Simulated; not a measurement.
**InN: LAPW beside PAW**

The same cell of InN is computed with LAPW, all electrons and frozen-core PAW, to set the results side by side. These runs are one point of a series: spin-orbit coupling on, functional pbe.

Method: DFT PBE, with the methods named in each step.

### 1 The structure to begin with

It takes space group P6_3mc (No. 186, hexagonal). Conventional cell: a = 3.551 Å, b = 3.551 Å, c = 5.733 Å, α = 90.00°, β = 90.00°, γ = 120.00°. In (site symmetry 3m) has 4 N at 2.16 to 2.17 Å as nearest neighbours. N (site symmetry 3m) is surrounded by 4 In at 2.16 to 2.17 Å.

Coordinates:

```xyz
4
Lattice="3.5506 0.0000 0.0000 -1.7753 3.0749 0.0000 0.0000 0.0000 5.7326" Properties=species:S:1:pos:R:3 pbc="T T T"
In    1.7753    1.0250    2.8690
In    0.0000    2.0500    0.0027
N     1.7753    1.0250    5.0419
N     0.0000    2.0500    2.1756
```

Structure from a Materials Project entry, not relaxed further.

Atoms are numbered in the order of the input: In1, In2, N3, N4.

### 2 LAPW, all electrons

input.yaml

```yaml
crystal:
  lattice:
    - [3.5506212421, 0.0, 0.0]
    - [-1.775310621, 3.0749281949, 0.0]
    - [0.0, 0.0, 5.73255892]
  atoms:
    - { symbol: In, position: [0.6666666667, 0.3333333333, 0.50047693] }
    - { symbol: In, position: [0.3333333333, 0.6666666667, 0.00047693] }
    - { symbol: "N", position: [0.6666666667, 0.3333333333, 0.87952307] }
    - { symbol: "N", position: [0.3333333333, 0.6666666667, 0.37952307] }
kpoints:
  mp_grid: { grid: [13, 13, 7] }
  band_path:
    path:
      - [0.0, 0.0, 0.0]
      - [0.5, 0.0, 0.0]
      - [0.3333333333, 0.3333333333, 0.0]
      - [0.0, 0.0, 0.0]
      - [0.0, 0.0, 0.5]
      - [0.5, 0.0, 0.5]
      - [0.3333333333, 0.3333333333, 0.5]
      - [0.0, 0.0, 0.5]
      - [0.5, 0.0, 0.5]
    npoints: 5
scf:
  occupations: { method: fermi_dirac, width: 0.03 }
hamiltonian:
  xc: pbe
  pseudopotentials: { kind: all_electron, lapw: { basis_error: 0.001 } }
output:
  forces: true
  stress: true
  eigenvalues: true
magnetization:
  noncollinear: true
  spin_orbit: true
```

The run is started by

```console
dft run input.yaml --threads 1 --pin off --max-ram 4096MiB --backend cpu --events-out ev --progress --plain --runs-dir out
```

Log:

```text
LAPW: plane waves up to 9.635 Å⁻¹, error target 1.0e-3 eV per atom; Dirac's equation on spinors; N in spheres of 0.939 Å, 7 of its electrons in bands; In in spheres of 1.225 Å, 31 of its electrons in bands
Engine: dft
Pseudopotentials: kind: all_electron
Pseudopotential: In, LAPW, valence charge 31, Dirac's equation, gaussian nucleus
Pseudopotential: N, LAPW, valence charge 7, Dirac's equation, gaussian nucleus
Functional definition: PBE
  parameter kappa = 0.804
  parameter beta = 0.06672455060314922
  exchange = pbe_x(kappa = kappa, mu = beta*pi^2/3)
  correlation = pbe_c(beta = beta)
non-collinear run that drives no moment, with spin-orbit: no starting moment large enough to seed its density (crystal.atoms[].spin), no starting occupations that ask for one, no magnetisation constraint and no magnetic field, so the semilocal B_xc is pinned to zero
Crystal: 4 atoms, lattice volume = 62.588 Å³
Basis set: ecut = 353.6891031792484 eV, 965 PW (Γ), exchange–correlation at level 2
Bands: 92, of which v1, the nominal top of the filled ones, is band 76 counted from 1 (75 counted from 0)
Symmetry: 12 space group operations + 12 with time reversal
Magnetic group: BNS 186.204 (UNI 1434), of the structure as read, at distance tolerance 4.0e-5 Å
k-points: 84 of 1183 (time reversal used)
Non-local potential: In, projectors of the file, none
Non-local potential: N, projectors of the file, none
Initial density: superposition of atomic densities (chi_scale 0.1, normalization cell, long waves kept (reshape's long-wave potential 0.00 eV rms))
Initial wavefunctions: plane waves of lowest kinetic energy (no species holds an atomic orbital)
Functional: x = pbe(κ = 0.804, μ = 0.2195149727645171), c = pbe(β = 0.06672455060314922)
iter 1 solved again at ethr=1.65e-2 eV; its pass at ethr=1.00e-1 eV (dr2=1.25e1 eV) is discarded
SCF iter   1: F=—  HF=-323162.541949 eV  |F-HF|=—  |Δ(HF+E_count)|=         —  Δρ=1.16e-1  dr2=1.25e1  dr2_m=0.00e0 (ungated)  ethr=1.65e-2  |M|=0.00e0 ∫|m|=0.00e0 μB  β_m=0.30  ⟨swp⟩=2.0  Hψ=45864  notcnv=0
preconditioner: auto → Resta (q_TF=auto, 2.818 Å⁻¹)  ε∞=3.9  [insulator: Δε(μ)=1.535 eV  Ē_g=16.656 eV  σ=0.030 eV  W_gap=1.00  n_scr=22 (ndim 8)  ℏωp=28.2 eV  f_vac=0.043  D(μ)=0.00/eV (n_scr^D=0)  ε∞_Penn≈3.9]
spin=Noncollinear: Resta preconditioning applied to the charge; magnetization (m_x, m_y, m_z) channels mix plain (no charge-response kernel on spin).
SCF iter   2: F=—  HF=-323158.509986 eV  |F-HF|=—  |Δ(HF+E_count)|=    4.03e0  Δρ=4.85e-2  dr2=2.42e0  dr2_m=0.00e0 (ungated)  ethr=1.65e-2  |M|=0.00e0 ∫|m|=0.00e0 μB  β_m=0.36  ⟨swp⟩=2.0  Hψ=21420  notcnv=0
SCF iter   3: F=—  HF=-323158.038146 eV  |F-HF|=—  |Δ(HF+E_count)|=   4.72e-1  Δρ=2.23e-2  dr2=4.89e-1  dr2_m=0.00e0 (ungated)  ethr=3.18e-3  |M|=0.00e0 ∫|m|=0.00e0 μB  β_m=0.68  ⟨swp⟩=2.0  Hψ=23438  notcnv=0
iter 4 solved again at ethr=7.68e-6 eV; its pass at ethr=6.44e-4 eV (dr2=5.83e-3 eV) is discarded
SCF iter   4: F=—  HF=-323157.973226 eV  |F-HF|=—  |Δ(HF+E_count)|=         —  Δρ=3.71e-3  dr2=5.82e-3  dr2_m=0.00e0 (ungated)  ethr=7.68e-6  |M|=0.00e0 ∫|m|=0.00e0 μB  β_m=0.70  ⟨swp⟩=2.0  Hψ=39162  notcnv=0
the basis was enlarged: its passes take 3.5 MiB over the memory plan, 1 of 1 planned eigensolver slots
SCF iter   5: F=—  HF=-323157.972213 eV  |F-HF|=—  |Δ(HF+E_count)|=   1.01e-3  Δρ=1.41e-3  dr2=9.99e-4  dr2_m=0.00e0 (ungated)  ethr=7.66e-6  |M|=0.00e0 ∫|m|=0.00e0 μB  β_m=0.66  ⟨swp⟩=2.1  Hψ=23441  notcnv=0
SCF iter   6: F=—  HF=-323157.972751 eV  |F-HF|=—  |Δ(HF+E_count)|=   5.38e-4  Δρ=5.68e-4  dr2=2.50e-4  dr2_m=0.00e0 (ungated)  ethr=1.31e-6  |M|=0.00e0 ∫|m|=0.00e0 μB  β_m=0.83  ⟨swp⟩=3.0  Hψ=22753  notcnv=0
SCF iter   7: F=—  HF=-323157.973150 eV  |F-HF|=—  |Δ(HF+E_count)|=   3.99e-4  Δρ=1.78e-4  dr2=3.07e-5  dr2_m=0.00e0 (ungated)  ethr=3.29e-7  |M|=0.00e0 ∫|m|=0.00e0 μB  β_m=0.92  ⟨swp⟩=3.0  Hψ=23512  notcnv=0
SCF iter   8: F=—  HF=-323157.973175 eV  |F-HF|=—  |Δ(HF+E_count)|=   2.52e-5  Δρ=3.09e-5  dr2=7.98e-7  dr2_m=0.00e0 (ungated)  ethr=4.04e-8  |M|=0.00e0 ∫|m|=0.00e0 μB  β_m=0.96  ⟨swp⟩=3.0  Hψ=23376  notcnv=0
SCF iter   9: F=-323157.973176 eV  HF=-323157.973176 eV  |F-HF|=3.32e-9  |Δ(HF+E_count)|=   6.14e-7  Δρ=4.56e-6  dr2=1.40e-8  dr2_m=0.00e0 (ungated)  ethr=1.05e-9  |M|=0.00e0 ∫|m|=0.00e0 μB  ⟨swp⟩=3.0  Hψ=23284  notcnv=0
SCF 1 converged in 9 iterations: F = -323157.973176 eV  dr2 = 1.40e-8
NSCF: frozen V_eff on 41 k-points
SCF converged after 9 iterations
Magnetization: |M| = 0.0000 μB,  M = (+0.0000, +0.0000, +0.0000) μB
Absolute magnetization: 0.0000 μB (∫|m|)
  site 0: m = (+0.0000, +0.0000, +0.0000) μB, |m| = 0.0000 μB  (R = 1.22 Å)
  site 1: m = (+0.0000, +0.0000, +0.0000) μB, |m| = 0.0000 μB  (R = 1.22 Å)
  site 2: m = (+0.0000, +0.0000, +0.0000) μB, |m| = 0.0000 μB  (R = 0.94 Å)
  site 3: m = (+0.0000, +0.0000, +0.0000) μB, |m| = 0.0000 μB  (R = 0.94 Å)
Free energy (F): -323157.973176 eV
Harris-Foulkes:  -323157.973176 eV  (|F-HF|=3.32e-9)
Internal energy: -323157.972969 eV  (E = F + TS)
E sigma→0 (E₀):  -323157.973072 eV
Entropy (-TS):   -0.000207 eV (-0.052 meV/atom)
Fermi energy:    12.213030 eV
--- Per-component energies (eV) ---
  E_band       = -10777.550008
  E_kinetic    = 339387.082826
  E_xc         = -9086.469339
  E_electrostatic = -653458.586456  (all electrons and nuclei)
  E_smearing   = -0.000207  (= −TS)
  E_closure    = 0.000000  (closes the sum)
  E_atoms      = -323136.548020  (free atoms, spherical and without spin; not in F)
  Σ components = -323157.973176   (vs F -323157.973176, Δ=0.00e0)
  Basis errors (estimates in eV, not in F): energy 4.4e-4 per atom: plane waves 4.0e-4 (2.4e-4 summed), levels above the bands 5.8e-158, relativity 1.0e-7, radial functions 3.8e-5, core shells 1.1e-7; eigenvalues (radial functions only) 1.1e-5; not estimated: angular momenta, meshes, grids; target (lapw.basis_error) 1.0e-3; muffin-tin radii N 0.939 Å, In 1.225 Å
--- Forces (eV/Å), atoms counted from 1 ---
  atom   1  In     0.00000000    -0.00000000     0.00141746
  atom   2  In    -0.00000000     0.00000000     0.00141746
  atom   3  N      0.00000000    -0.00000000    -0.00141681
  atom   4  N     -0.00000000     0.00000000    -0.00141681
  max |Σ_I F_I| component: 1.31e-6 eV/Å
--- Stress (GPa, compression-positive) ---
        3.315147      -0.000000      -0.000000
       -0.000000       3.315147       0.000000
       -0.000000       0.000000       3.380256
  P = ⅓ Tr σ = 3.3368 GPa (33.368 kbar)
--- Band table (eV; the first three rows and the last of 84) ---
  k-point 0: bands = ["-418.9090", "-418.9090", "-418.9090", "-418.9090", "-418.9055", "-418.9055", "-418.9055", "-418.9055", "-411.1065", "-411.1065", "-411.1065", "-411.1065", "-411.1058", "-411.1058", "-411.1058", "-411.1058", "-411.1019", "-411.1019", "-411.1019", "-411.1019", "-363.2428", "-363.2428", "-363.2428", "-363.2428", "-101.7021", "-101.7021", "-101.7019", "-101.7019", "-64.8317", "-64.8317", "-64.8306", "-64.8306", "-58.1986", "-58.1986", "-58.1955", "-58.1955", "-58.1932", "-58.1932", "-58.1924", "-58.1924", "-2.6521", "-2.6521", "-2.3597", "-2.3597", "-1.6113", "-1.6113", "-1.5933", "-1.5933", "-1.5644", "-1.5644", "-0.9876", "-0.9876", "-0.8757", "-0.8757", "-0.7715", "-0.7715", "-0.6967", "-0.6967", "-0.6667", "-0.6667", "-0.4947", "-0.4947", "0.9651", "0.9651", "6.4591", "6.4591", "11.2752", "11.2752", "11.3190", "11.3190", "11.9027", "11.9027", "12.1444", "12.1444", "12.1609", "12.1609", "12.1625", "12.1625", "14.9211", "14.9211", "19.0168", "19.0168", "20.8730", "20.8730", "21.4411", "21.4411", "22.1126", "22.1126", "22.2565", "22.2565", "22.6909", "22.6909"]
  k-point 1: bands = ["-418.9090", "-418.9090", "-418.9090", "-418.9090", "-418.9055", "-418.9055", "-418.9055", "-418.9055", "-411.1065", "-411.1065", "-411.1065", "-411.1065", "-411.1058", "-411.1058", "-411.1058", "-411.1058", "-411.1019", "-411.1019", "-411.1019", "-411.1019", "-363.2428", "-363.2428", "-363.2428", "-363.2428", "-101.7021", "-101.7021", "-101.7019", "-101.7019", "-64.8317", "-64.8317", "-64.8307", "-64.8307", "-58.1984", "-58.1984", "-58.1957", "-58.1957", "-58.1931", "-58.1931", "-58.1925", "-58.1925", "-2.6357", "-2.6357", "-2.3691", "-2.3691", "-1.6098", "-1.6098", "-1.5675", "-1.5675", "-1.5454", "-1.5454", "-1.0082", "-1.0082", "-0.8622", "-0.8622", "-0.7659", "-0.7659", "-0.6803", "-0.6803", "-0.6574", "-0.6574", "-0.5026", "-0.5026", "0.7950", "0.7950", "6.7258", "6.7258", "11.1486", "11.1486", "11.3175", "11.3175", "11.3598", "11.3598", "12.1160", "12.1160", "12.1186", "12.1186", "12.8614", "12.8614", "14.9169", "14.9169", "18.9674", "18.9674", "20.8205", "20.8205", "21.4429", "21.4429", "21.5838", "21.5838", "22.1208", "22.1208", "22.5402", "22.5402"]
  k-point 2: bands = ["-418.9090", "-418.9090", "-418.9090", "-418.9090", "-418.9055", "-418.9055", "-418.9055", "-418.9055", "-411.1065", "-411.1065", "-411.1065", "-411.1065", "-411.1058", "-411.1058", "-411.1058", "-411.1058", "-411.1019", "-411.1019", "-411.1019", "-411.1019", "-363.2428", "-363.2428", "-363.2428", "-363.2428", "-101.7021", "-101.7021", "-101.7020", "-101.7020", "-64.8315", "-64.8315", "-64.8308", "-64.8308", "-58.1980", "-58.1980", "-58.1961", "-58.1961", "-58.1930", "-58.1930", "-58.1926", "-58.1926", "-2.5901", "-2.5901", "-2.4014", "-2.4014", "-1.6052", "-1.6052", "-1.5758", "-1.5758", "-1.4168", "-1.4168", "-1.0626", "-1.0626", "-0.8233", "-0.8233", "-0.7579", "-0.7579", "-0.6319", "-0.6319", "-0.6125", "-0.6125", "-0.5249", "-0.5249", "0.3891", "0.3891", "7.4140", "7.4140", "10.2448", "10.2448", "11.4367", "11.4367", "11.4749", "11.4749", "11.9895", "11.9895", "12.0004", "12.0004", "13.6224", "13.6224", "14.8688", "14.8688", "18.8946", "18.8946", "20.2629", "20.2629", "21.1449", "21.1449", "21.4801", "21.4801", "21.8083", "21.8083", "22.2032", "22.2032"]
  k-point 83: bands = ["-418.9090", "-418.9090", "-418.9090", "-418.9090", "-418.9055", "-418.9055", "-418.9055", "-418.9055", "-411.1065", "-411.1065", "-411.1065", "-411.1065", "-411.1058", "-411.1058", "-411.1058", "-411.1058", "-411.1019", "-411.1019", "-411.1019", "-411.1019", "-363.2428", "-363.2428", "-363.2428", "-363.2428", "-101.7019", "-101.7019", "-101.7019", "-101.7019", "-64.8319", "-64.8319", "-64.8318", "-64.8318", "-58.1979", "-58.1978", "-58.1976", "-58.1976", "-58.1948", "-58.1948", "-58.1947", "-58.1947", "-2.6738", "-2.6706", "-2.5735", "-2.5278", "-1.5256", "-1.5216", "-1.4234", "-1.4228", "-1.2680", "-1.1824", "-0.9787", "-0.9659", "-0.7006", "-0.6988", "-0.6286", "-0.6282", "-0.5720", "-0.5699", "-0.5275", "-0.5264", "1.1962", "1.1999", "1.3407", "1.3741", "7.0736", "7.0762", "7.1218", "7.1252", "8.7419", "8.7447", "9.2047", "9.2082", "10.7944", "10.8298", "10.9387", "10.9456", "17.1682", "17.1810", "17.3165", "17.3331", "18.2317", "18.2632", "18.5009", "18.5032", "18.9728", "18.9953", "19.1167", "19.1345", "23.3790", "23.3995", "23.9860", "24.0464"]
```

Run time: 14 min. Hardware: 1 thread of Arm Neoverse V2, shared host; peak memory 1.7 GiB.

This run gives: pressure 3.34 GPa; no gap.

Levels at the path's labelled points, in eV from the Fermi level:

```csv
point,band 73,band 74,band 75,band 76,band 77,band 78,band 79
Γ,-0.07,-0.07,-0.05,-0.05,-0.05,-0.05,2.71
M,-1.72,-1.72,-0.91,-0.91,3.76,3.76,4.42
K,-2.36,-2.30,-2.14,-2.14,4.89,4.89,5.64
Γ,-0.07,-0.07,-0.05,-0.05,-0.05,-0.05,2.71
A,-0.48,-0.48,-0.48,-0.48,2.29,2.29,2.29
L,-1.56,-1.56,-1.56,-1.56,3.36,3.36,3.36
H,-1.28,-1.28,-1.27,-1.27,5.09,5.09,5.17
A,-0.48,-0.48,-0.48,-0.48,2.29,2.29,2.29
L,-1.56,-1.56,-1.56,-1.56,3.36,3.36,3.36
```

### 3 Frozen-core PAW

Changes to input.yaml since step 2:

```diff
@@ -28,3 +28,3 @@
   xc: pbe
-  pseudopotentials: { kind: all_electron, lapw: { basis_error: 0.001 } }
+  pseudopotentials: { kind: paw_fr }
 output:
@@ -33,2 +33,3 @@
   eigenvalues: true
+  efg: { contact_densities: true }
 magnetization:
```

The run is started by

```console
dft run input.yaml --threads 1 --pin off --max-ram 4096MiB --backend cpu --events-out ev --progress --plain --runs-dir out
```

Log, shortened:

```text
[...]
Pseudopotentials: kind: paw_fr
Pseudopotential: In, paw_fr, valence charge 13, recommended cutoff 420 eV (normal)#standard-fr
Pseudopotential: N, paw_fr, valence charge 5, recommended cutoff 420 eV (normal)#standard-fr
Functional definition: PBE
[...]
non-collinear run that drives no moment, with spin-orbit: no starting moment large enough to seed its density (crystal.atoms[].spin), no starting occupations that ask for one, no magnetisation constraint and no magnetic field, so the semilocal B_xc is pinned to zero
Crystal: 4 atoms, lattice volume = 62.588 Å³
Basis set: ecut = 420 eV, 1237 PW (Γ), exchange–correlation on 48×48×80 points (8 copies of the dense FFT grid, shifted against one another)
Bands: 44, of which v1, the nominal top of the filled ones, is band 36 counted from 1 (35 counted from 0)
Symmetry: 12 space group operations + 12 with time reversal
[...]
Absolute magnetization: 0.0000 μB (∫|m|)
  site 0: m = (+0.0000, +0.0000, +0.0000) μB, |m| = 0.0000 μB  (R = 0.89 Å)
  site 1: m = (+0.0000, +0.0000, +0.0000) μB, |m| = 0.0000 μB  (R = 0.89 Å)
  site 2: m = (+0.0000, +0.0000, +0.0000) μB, |m| = 0.0000 μB  (R = 0.89 Å)
  site 3: m = (+0.0000, +0.0000, +0.0000) μB, |m| = 0.0000 μB  (R = 0.89 Å)
Free energy (F): -11967.064098 eV
[...]
E sigma→0 (E₀):  -11967.063995 eV
Entropy (-TS):   -0.000207 eV (-0.052 meV/atom)
Fermi energy:    9.418526 eV
[...]
--- Forces (eV/Å), atoms counted from 1 ---
  atom   1  In     0.00000000     0.00000000     0.00149096
  atom   2  In     0.00000000    -0.00000000     0.00149096
  atom   3  N     -0.00000000     0.00000000    -0.00150057
  atom   4  N      0.00000000    -0.00000000    -0.00150057
[...]
--- Stress (GPa, compression-positive) ---
        3.293755       0.000000      -0.000000
        0.000000       3.293755      -0.000000
       -0.000000      -0.000000       3.362060
  P = ⅓ Tr σ = 3.3165 GPa (33.165 kbar)
--- Band table (eV; the first three rows and the last of 84) ---
[...]
```

Wall time 89 s (1 thread of Arm Neoverse V2, shared host); peak memory 0.72 GiB.

In short: pressure 3.32 GPa; no gap.

### 4 Side by side

| method | pressure (GPa) | SCF cycles | time |
| --- | --- | --- | --- |
| LAPW | 3.34 | 9 | 14 min |
| PAW | 3.32 | 8 | 89 s |

### 5 Results

| quantity | value |
| --- | --- |
| pressure | LAPW 3.34, PAW 3.32 GPa |
| gap (LAPW) | none |

What this shows: At this geometry the cell is under compression of 3.3 GPa, so it would expand if let go. Bands reach the Fermi level, so no gap opens at this level of theory. PAW lies -0.02 GPa from LAPW in pressure. The price, with the outputs that each input asks for: 14 min for LAPW against 89 s for PAW, about 9 to one.
